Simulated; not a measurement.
# Stability checks on a candidate for SnSe2

The structure comes from a generated guess, relaxed at this level; another structure or a mixture of phases may lie lower.

Method: DFT PBE, scalar-relativistic, plane waves, PAW. Cutoff 420 eV, Γ-centred 12×12×1 mesh (3-atom cell), Gaussian smearing of 0.02 eV, no spin polarisation.

The sheet is periodic along a and b; c holds vacuum.

```cif
data_structure
_symmetry_space_group_name_H-M 'P 1'
_symmetry_Int_Tables_number 1
_cell_length_a 3.8686
_cell_length_b 3.8686
_cell_length_c 29.9370
_cell_angle_alpha 90.000
_cell_angle_beta 90.000
_cell_angle_gamma 120.000
_cell_volume 388.02
loop_
_atom_site_label
_atom_site_type_symbol
_atom_site_fract_x
_atom_site_fract_y
_atom_site_fract_z
_atom_site_occupancy
Sn1 Sn 0.00000 0.00000 0.30063 1
Se1 Se 0.66667 0.33333 0.35393 1
Se2 Se 0.33333 0.66667 0.24733 1
```

The zero of energy is the elements' standard structures at the same level; no fitted shifts are applied. The references include grey tin.

**Question.** These tests were run: energy against the elements; phonons on a 3×3×1 q mesh. What do they show?

**Answer.**

| test | result |
| --- | --- |
| energy against the elements | −0.338 eV/atom |
| phonons on a 3×3×1 q mesh | no imaginary mode on the mesh, but the interpolation dips to 21i cm⁻¹ between its points |

It fails none of these tests outright. Whether a mixture of other phases lies lower isn't tested here. Undecided within the accuracy: phonons on a 3×3×1 q mesh.

The reference form of Se is held partly by dispersion forces, which this level lacks. The run for the phonons used a 12×12×1 k mesh.

Wall-clock times, where recorded: PBE single point (3 atoms), 2.7 s; PBE cell relaxation (3 atoms), 18 s; PBE phonon run, 11 min. They ran on one thread of AMD EPYC 9R45 (Zen 5). Launch command: `dft run input.yaml --threads 1 --pin off --max-ram 3072MiB --backend cpu --events-out ev --progress --plain --runs-dir out`. Each time covers all that its run computed. The hosts were shared, and the program was a development build.
